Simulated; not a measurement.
**ThS2 (fluorite): other levels of theory at one geometry**

An exercise on one series of results from a longer session: the logs are not shown, and one member is left open.

Method: DFT at several levels, plane waves, PAW.

## Starting point

The structure is cubic, space group Fm-3m (No. 225). Conventional cell: a = 6.676 Å, b = 6.676 Å, c = 6.676 Å, α = 90.00°, β = 90.00°, γ = 90.00°. Th (site symmetry m-3m) is surrounded by 8 S at 2.89 Å. S (site symmetry -43m) has 4 Th at 2.89 Å as nearest neighbours.

Structure file:

```cif
data_structure
_symmetry_space_group_name_H-M 'Fm-3m'
_symmetry_Int_Tables_number 225
_cell_length_a 6.6757
_cell_length_b 6.6757
_cell_length_c 6.6757
_cell_angle_alpha 90.000
_cell_angle_beta 90.000
_cell_angle_gamma 90.000
_cell_volume 297.50
loop_
_atom_site_label
_atom_site_type_symbol
_atom_site_symmetry_multiplicity
_atom_site_Wyckoff_symbol
_atom_site_fract_x
_atom_site_fract_y
_atom_site_fract_z
_atom_site_occupancy
Th1 Th 4 a 0.00000 0.00000 0.00000 1
S1 S 8 c 0.25000 0.75000 0.75000 1
```

An earlier run at PBE left this cell at 24.791 Å³/atom and 0.00 GPa (6×6×6 mesh), mesh gap 2.60 eV.

Levels to run: PBE+SOC; r²SCAN; PBEsol; LDA; HSE06. Hardware: 2 threads of Arm Neoverse V1, shared host.

The first run:

input.yaml

```yaml
crystal:
  lattice:
    - [0.0, 3.3378280531, 3.3378280531]
    - [3.3378280531, 0.0, 3.3378280531]
    - [3.3378280531, 3.3378280531, 0.0]
  atoms:
    - { symbol: Th, position: [0.0, 0.0, 0.0] }
    - { symbol: S, position: [0.25, 0.25, 0.25] }
    - { symbol: S, position: [0.75, 0.75, 0.75] }
basis:
  ecutwfc: 420
  ecutrho_ratio: 4
kpoints:
  mp_grid: { grid: [6, 6, 6] }
hamiltonian:
  xc: pbe
scf:
  occupations: { method: gaussian, width: 0.05 }
output:
  forces: true
  stress: true
  eigenvalues: true
  populations: true
  hubbard: { sites: [{ species: Th, l: f }] }
  dos: { projected: true, de: 0.02 }
  write_density: true
  write_potential: true
  elf: true
  volumetric_format: npy
magnetization:
  noncollinear: true
  spin_orbit: true
```

On the command line:

```sh
> dft run input.yaml --threads 2 --pin off --max-ram 3072MiB --backend cpu --events-out ev --progress --plain --runs-dir out
```

Among the steps run: PBE+SOC; r²SCAN; PBEsol; LDA; HSE06.

One table of the session follows, with a row left open; its other results are not shown here.

```
  level  gap on the mesh (eV)  pressure (GPa)
    PBE                  2.60             0.0
    LDA                  2.40            -5.0
 PBEsol                     ?               ?
PBE+SOC                  2.60            -0.1
 r²SCAN                  2.98             0.2
  HSE06                  3.36            -0.9
```

Estimate the missing values for PBEsol.

**Answer.** gap on the mesh (eV): 2.47; pressure (GPa): -3.4. In the column «gap on the mesh (eV)» it lies between LDA (2.40) and PBE (2.60).

The pressure runs from -5.0 GPa (LDA) to 0.2 GPa (r²SCAN); a negative pressure means that level wants a smaller cell, a positive one a larger cell. The gap is widest with HSE06 (3.36 eV) and narrowest with LDA (2.40 eV). Total energies of different levels have different zeros and can't be compared.

To keep in mind: Warnings in the runs' records: stress scf threshold loose, stress exchange threshold loose.
